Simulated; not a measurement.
Crystal: PtRh.

```xyz
2
Lattice="0.0000 2.5833 2.5833 2.5833 0.0000 2.5833 2.5833 2.5833 0.0000" Properties=species:S:1:pos:R:3 pbc="T T T"
Rh    2.5833    2.5833    2.5833
Pt    0.0000    0.0000    0.0000
```

The cell was built by a generator and needn't be a form met in nature.

- Program: an electronic-structure code
- Task: relaxation of cell and atoms
- Functional: B3LYP
- Potentials or basis: built-in PAW
- Cutoff: 420 eV (not typed: the program's choice for these potentials)
- k mesh: 5 × 5 × 5
- Occupations: fermi-dirac, width 0.05 eV
- Spin: no spin polarisation

At the start: volume 17.24 Å³/atom.

Q: How do energy, volume and symmetry change on relaxing?

A: It ends after 5 steps and the volume is 17.58 Å³/atom (+2.0 %); space group Fm-3m (No. 225, to 0.05 Å).

Step by step:
```csv
step,energy change (eV),largest force (eV/Å),volume (Å³)
1,0.0000,0.0000,34.48
2,-0.0022,0.0000,35.75
3,-0.0073,0.0000,35.19
4,-0.0073,0.0000,35.17
5,-0.0075,0.0000,35.17
```

Final structure:
```xyz
2
Lattice="0.0000 2.6004 2.6004 2.6004 0.0000 2.6004 2.6004 2.6004 0.0000" Properties=species:S:1:pos:R:3 pbc="T T T"
Rh    2.6004    2.6004    2.6004
Pt    0.0000    0.0000    0.0000
```

Caveat: the k mesh is coarse (spacing up to 0.42 Å⁻¹), so the values aren't converged, least of all with exact exchange; the plane-wave basis is chosen anew once the cell has moved, so the energies of steps on either side of that aren't comparable; the PAW data sets come from PBE, with cores solved anew for the run's functional, which leaves a small shift of forces and pressure.

The B3LYP cell relaxation behind this (2 atoms in its input) took 60 s of wall time on one NVIDIA H100 GPU, with 2 threads of AMD EPYC 7R13 (Zen 3). The host was shared, and the program was a development build.
